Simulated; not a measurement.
Input

```yaml
crystal:
  lattice:
    - [0.0, 2.65466643, 2.65466643]
    - [2.65466643, 0.0, 2.65466643]
    - [2.65466643, 2.65466643, 0.0]
  atoms:
    - { symbol: Na, position: [0.0, 0.0, 0.0] }
hamiltonian:
  xc: blyp
  pseudopotentials:
    kind: paw
    paw:
      Na: "pseudopotentials/Na.paw"
basis:
  ecutwfc: 420
  fft_grid_basis: typed
kpoints:
  mp_grid: { grid: [12, 12, 12], shift: [0, 0, 0] }
magnetization:
  spin_polarized: false
scf:
  occupations: { method: fermi_dirac, width: 0.1 }
  lower_state_search: "off"
output:
  stress: true
```

Output

```
Engine: dft, aarch64-unknown-linux-gnu
Pseudopotentials: kind: paw
Pseudopotential: Na, paw, valence charge 9, recommended cutoff 420 eV (normal) 
Functional definition: BLYP
  parameter beta = 0.0042
  parameter a = 0.04918
  parameter b = 0.132
  parameter c = 0.2533
  parameter d = 0.349
  exchange = b88_x(beta = beta)
  correlation = lyp_c(a = a, b = b, c = c, d = d)
Crystal: 1 atoms, lattice volume = 37.416 Å³
Basis set: ecut = 420 eV, 725 PW (Γ), exchange–correlation on 54×54×54 points (8 copies of the dense FFT grid, shifted against one another)
Bands: 9, of which v1, the nominal top of the filled ones, is band 5 counted from 1 (4 counted from 0)
Symmetry: 48 space group operations
Space group: Fm-3m (ITA 225), of the structure as read, at distance tolerance 3.3e-5 Å
k-points: 72 of 1728
Non-local potential: Na, projectors of the file, l = 0: 3, l = 1: 2, l = 2: 1
PAW form: soft (Blöchl's): semilocal exchange-correlation on the pseudo side does not see the compensation charge
PAW frozen core: Na, regenerated for the run's functional, and the local potential with it (the file was generated under x = pbe(κ = 0.804, μ = 0.2195149727645171), c = pbe(β = 0.06672455060314922))
PAW one-centre angular grid: Na, 110 points (default); XC on 96 Gauss nodes
Initial density: superposition of atomic densities (neutral atoms: chi_scale 0, normalization atom), corrected by the library's trained network
Initial wavefunctions: pseudopotential atomic-orbital guess
Functional: x = b88, c = lyp
SCF iter   1: F=—  HF=-1489.369352 eV  |F-HF|=—  |Δ(HF+E_count)|=         —  Δρ=1.05e-3  dr2=4.29e-4  ethr=1.77e-3  ⟨swp⟩=5.0  Hψ=4247  notcnv=0
SCF iter   2: F=—  HF=-1489.369507 eV  |F-HF|=—  |Δ(HF+E_count)|=   1.55e-4  Δρ=7.80e-4  dr2=2.57e-4  ethr=4.77e-6  ⟨swp⟩=2.3  Hψ=1509  notcnv=0
SCF iter   3: F=—  HF=-1489.369901 eV  |F-HF|=—  |Δ(HF+E_count)|=   3.94e-4  Δρ=3.96e-4  dr2=4.61e-5  ethr=2.85e-6  ⟨swp⟩=2.7  Hψ=975  notcnv=0
SCF iter   4: F=—  HF=-1489.369930 eV  |F-HF|=—  |Δ(HF+E_count)|=   2.89e-5  Δρ=1.39e-4  dr2=4.55e-6  ethr=5.12e-7  ⟨swp⟩=2.1  Hψ=923  notcnv=0
SCF iter   5: F=—  HF=-1489.369939 eV  |F-HF|=—  |Δ(HF+E_count)|=   9.57e-6  Δρ=5.74e-5  dr2=5.00e-7  ethr=5.05e-8  ⟨swp⟩=2.0  Hψ=991  notcnv=0
SCF iter   6: F=-1489.369940 eV  HF=-1489.369940 eV  |F-HF|=3.31e-9  |Δ(HF+E_count)|=   2.07e-8  Δρ=8.90e-6  dr2=1.36e-8  ethr=1.11e-9  ⟨swp⟩=4.5  Hψ=1932  notcnv=0
SCF 1 converged in 6 iterations: F = -1489.369940 eV  dr2 = 1.36e-8
SCF converged after 6 iterations
Free energy (F): -1489.369940 eV
Harris-Foulkes:  -1489.369940 eV  (|F-HF|=3.31e-9)
Internal energy: -1489.355228 eV  (E = F + TS)
E sigma→0 (E₀):  -1489.362584 eV
Entropy (-TS):   -0.014711 eV (-14.711 meV/atom)
Fermi energy:    2.095059 eV
--- Per-component energies (eV) ---
  E_band       = -240.728924
  E_kinetic    = 119.969654
  E_local      = -1443.781627  (includes V_loc(G=0)·N_el)
  E_nonlocal   = 113.323775
  E_hartree    = 529.177306
  E_xc         = -37.736207
  E_vxc        = -48.568033  (∫ρ·V_xc dr)
  E_paw        = -266.702002  (= ΣΔE_a)
  E_vpaw       = -40.030746  (= ΣTr[D̂ρ^β])
  E_aug_tail   = -0.000023  (compensation charges beyond the density's cutoff)
  E_ewald      = -503.608608
  E_core_change = 0.002503  (= ΣΔE_core)
  E_smearing   = -0.014711  (= −TS)
  E_closure    = -0.000000  (closes the sum)
  Σ components = -1489.369940   (vs F -1489.369940, Δ=0.00e0)
--- Stress (GPa, compression-positive) ---
       -0.002472      -0.000000      -0.000000
       -0.000000      -0.002472      -0.000000
       -0.000000       0.000000      -0.002472
  P = ⅓ Tr σ = -0.0025 GPa (-0.025 kbar)
```

Timing: the BLYP equation of state behind this took 0.81 s of wall time on 2 threads (processor not recorded). The program was a development build.
